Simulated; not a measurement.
Two states of FeSb

```xyz
4
Lattice="5.4613 2.7306 2.7306 2.7306 5.4613 2.7306 2.7306 2.7306 5.4613" Properties=species:S:1:pos:R:3 pbc="T T T"
Fe    0.0000    0.0000    0.0000
Fe    5.4613    5.4613    5.4613
Sb    2.7306    2.7306    2.7306
Sb    8.1919    8.1919    8.1919
```

Level: PBE; 420 eV; 6×6×6 Γ-centred mesh; fermi-dirac occupations (width 0.1 eV); the program, fixed geometry.

State A: Fe1 up, Fe2 down (collinear spin). State B: Fe1 up, Fe2 up (collinear spin).

Task: Which state is lower, and how do they differ?

Result: State B is lower by 31.5 meV an atom at zero smearing; in free energy at this smearing B lies -35.7 meV an atom from A.

```
state  free energy (meV/atom)  largest moment in a small sphere (μB)  net moment (μB/cell)  gap on mesh (eV)  pressure (GPa)  largest force (eV/Å)
    A                    35.7                                   2.61                  0.00             metal            -2.1                  0.00
    B                     0.0                                   2.63                  5.23             metal            -3.1                  0.00
```

Origin: a known structure type with other elements, at an estimated volume, so it need not be a known compound. Caveats: the k mesh is coarse if the cell is a metal.

Of two timed runs behind this (inputs of 4 atoms), the shorter took 60 s of wall time and the longer 67 s, on one thread (processor not recorded). The program was a development build.
